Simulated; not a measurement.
**What moves the pressure of LuP?**

```xyz
2
Lattice="0.0000 2.7625 2.7625 2.7625 0.0000 2.7625 2.7625 2.7625 0.0000" Properties=species:S:1:pos:R:3 pbc="T T T"
Lu    0.0000    0.0000    0.0000
P     2.7625    2.7625    2.7625
```

Atom numbers follow the list: Lu1, P2.

The structure comes from a relaxation in the same program, started in the rocksalt type, and has space group Fm-3m. Whether it is a known phase or the ground state wasn't checked.

The calculation used an electronic-structure code, DFT, PBE, all-electron LAPW, scalar-relativistic.

Sampling and basis: a Γ-centred 12×12×12 k mesh, Fermi–Dirac smearing of 0.05 eV, basis error target 0.25 meV/atom, no spin polarisation.

Spin–orbit coupling is off unless a change turns it on.

In this reference run the pressure is 0.0 GPa (positive in compression). Each change below is made alone, on the same k mesh, with fractional coordinates held unless an atom is moved; x, y and z are the Cartesian axes.

(1) One change shifts the pressure by -2.5 GPa. Which?
A. x and y strained by +2 %, z held
B. volume scaled by 1.03
C. volume scaled by 0.97
D. atom 2 (P) moved by (0.0354, 0.0354, 0.0000) Å

Results:

(1) B. The others give: atom 2 (P) moved by (0.0354, 0.0354, 0.0000) Å, +0.1 GPa; x and y strained by +2 %, z held, -3.1 GPa; volume scaled by 0.97, +2.8 GPa.

Time and hardware: 5 timed runs behind this (inputs of 2 atoms) took 10 s to 2.9 min of wall time each (median 17 s), on one thread of AMD EPYC 9R14 (Zen 4) or Arm Neoverse V1. Launch command: `dft run input.yaml --threads 1 --pin off --max-ram 2048MiB --backend cpu --events-out ev --progress --plain --runs-dir out`. The hosts were shared with other jobs. The program was a development build.
